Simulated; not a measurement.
An ordered 8-atom cell of Al3GaSb4 on the zincblende lattice (Amm2), relaxed with r2SCAN. The symmetry is Amm2 (No. 38, orthorhombic); a = 4.364 Å, b = 8.723 Å, c = 12.322 Å in the conventional setting, 29.32 Å³ an atom. Al has 4 Sb at 2.67 Å; Al has 4 Sb at 2.67–2.68 Å; Ga has 4 Sb at 2.66–2.67 Å; Sb has 4 Al at 2.67 Å; Sb has 1 Ga at 2.66 Å and 3 Al at 2.67 Å; Sb has 2 Ga at 2.67 Å and 2 Al at 2.68 Å.

```xyz
8
Lattice="4.3643 0.0000 0.0000 0.0000 4.3616 6.1612 0.0000 -4.3616 6.1612" Properties=species:S:1:pos:R:3 pbc="T T T"
Al    0.0000    0.0000    0.0016
Al    2.1821   -2.1769    3.0808
Al    2.1821    2.1769    3.0808
Ga    0.0000    0.0000    6.1607
Sb    2.1821    0.0000    1.5389
Sb    0.0000   -2.1765    4.6235
Sb    0.0000    2.1765    4.6235
Sb    2.1821    0.0000    7.6959
```

4 runs of a PAW code on this cell differ in the functional (and in the settings that go with it). Levels are in eV from each run's valence top; v1 is the last filled band, c1 the first empty one.

Run A, mean stress +1.4 GPa (compression positive):

| point | v5 | v3 | v1 | c1 | c2 | c3 |
| --- | --- | --- | --- | --- | --- | --- |
| Γ | -0.95 | 0.00 | 0.00 | 0.52 | 1.25 | 1.28 |
| Y | -1.46 | -1.39 | -1.01 | 1.47 | 1.71 | 2.34 |
| C₀ | -1.53 | -1.41 | -0.56 | 1.82 | 2.04 | 2.15 |

Run B, mean stress -0.1 GPa (compression positive):

| point | v5 | v3 | v1 | c1 | c2 | c3 |
| --- | --- | --- | --- | --- | --- | --- |
| Γ | -1.04 | -0.01 | 0.00 | 1.18 | 1.79 | 1.92 |
| Y | -1.60 | -1.51 | -1.10 | 2.06 | 2.28 | 3.02 |
| C₀ | -1.66 | -1.54 | -0.62 | 2.44 | 2.65 | 2.74 |

Run C, mean stress -0.3 GPa (compression positive):

| point | v5 | v3 | v1 | c1 | c2 | c3 |
| --- | --- | --- | --- | --- | --- | --- |
| Γ | -1.07 | -0.03 | 0.00 | 1.81 | 2.44 | 2.56 |
| Y | -1.63 | -1.54 | -1.13 | 2.70 | 2.93 | 3.68 |
| C₀ | -1.66 | -1.58 | -0.63 | 3.08 | 3.30 | 3.39 |

Run D, mean stress 0.0 GPa (compression positive):

| point | v5 | v3 | v1 | c1 | c2 | c3 |
| --- | --- | --- | --- | --- | --- | --- |
| Γ | -1.00 | 0.00 | 0.00 | 0.84 | 1.52 | 1.67 |
| Y | -1.53 | -1.45 | -1.06 | 1.72 | 1.97 | 2.67 |
| C₀ | -1.58 | -1.47 | -0.59 | 2.07 | 2.34 | 2.43 |

Q: Match the runs to PBE, r2SCAN, HSE06, PBE0.

A: A is PBE, B is HSE06, C is PBE0, D is r2SCAN. In order of the gap: PBE 0.52, r2SCAN 0.84, HSE06 1.18, PBE0 1.81 eV.

These are computed values for a spin-unpolarised cell that may be hypothetical; none is a measurement.

Spin-orbit coupling is left out, which matters wherever the heavy atoms make up the band edges.

The program warns that its thresholds are loose for a hybrid's stress.

The meshes of the hybrids are coarse, so their gaps aren't converged to the digits shown.

Wall time of the runs with 8 atoms in the input: r2SCAN single point, 18 s; PBE band structure, 20 s; PBE relaxation, 29 s; r2SCAN relaxation, 79 s; PBE0 single point, 1.8 min; HSE06 single point, 1.9 min. They ran on 4 threads of Arm Neoverse V2. Launch command: `dft run input.yaml --threads 4 --pin off --max-ram 6451MiB --backend cpu --events-out ev --progress --plain --runs-dir out`. Each time covers all that its run computed. The hosts were shared with other jobs. The program was a development build.
